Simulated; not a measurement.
Two free-standing sheets computed with an electronic-structure code: Bi (buckled honeycomb monolayer, relaxed with r2SCAN, a = 4.315 Å); KH (honeycomb monolayer, relaxed with r2SCAN, a = 4.477 Å). Levels count from the vacuum; they are Kohn-Sham or hybrid levels of free sheets, without interface dipoles, strain from stacking or quasiparticle shifts. No spin polarisation and no zero-point or thermal terms; whether a cell exists isn't addressed.

| level | Bi valence top (eV) | Bi conduction bottom (eV) | KH valence top (eV) | KH conduction bottom (eV) |
| --- | --- | --- | --- | --- |
| PBE | -4.20 | -3.60 | -3.84 | -0.84 |
| r2SCAN | -4.39 | -3.51 | -4.02 | -0.45 |
| HSE06 | -4.47 | -3.44 | -4.49 | -0.70 |
| PBE0 | -4.75 | -3.16 | -4.88 | -0.45 |

Work out the band offsets of the pair with HSE06.
Valence offset: -4.47 − (-4.49) = 0.02 eV, with Bi on top. Conduction offset: |-3.44 − (-0.70)| = 2.74 eV, with Bi lower.

Which type of alignment is that, and where do carriers collect?
Type I: both edges of Bi lie inside the gap of KH, so electrons and holes collect in Bi. One offset is under 0.1 eV, so the type isn't safe. The levels disagree: PBE type II, r2SCAN type II, HSE06 type I, PBE0 type I.

What is the lattice mismatch?
(4.477 − 4.315)/4.315 = +3.8 %, so a stack forms a moiré pattern or strains both layers.

Do the edges of KH straddle the water redox levels at pH 0, −4.44 and −5.67 eV?
The conduction bottom, -0.70 eV, lies 3.74 eV above H⁺/H₂, and the valence top, -4.49 eV, 1.18 eV above O₂/H₂O: no.

Spin-orbit coupling is left out; in compounds of Pb, Bi, Tl or Hg it can lower a gap by up to about 1 eV, split its edges or invert the bands.

The meshes of the hybrids are coarse, so their gaps aren't converged to the digits shown.

Time and hardware: 12 timed runs behind this (inputs of 2 atoms) took 3 to 56 s of wall time each (median 20 s), on 2 threads of AMD EPYC 7R13 (Zen 3), plus one NVIDIA H100 GPU for 8 of the runs. Among them: PBE band structure (2 runs), 3 to 8.5 s each on 2 threads; HSE06 single point (2 runs), 19 to 56 s each on one NVIDIA H100 GPU, with 2 threads. This isn't a like-for-like benchmark. The hosts were shared, so the times are rough. The program was a development build.
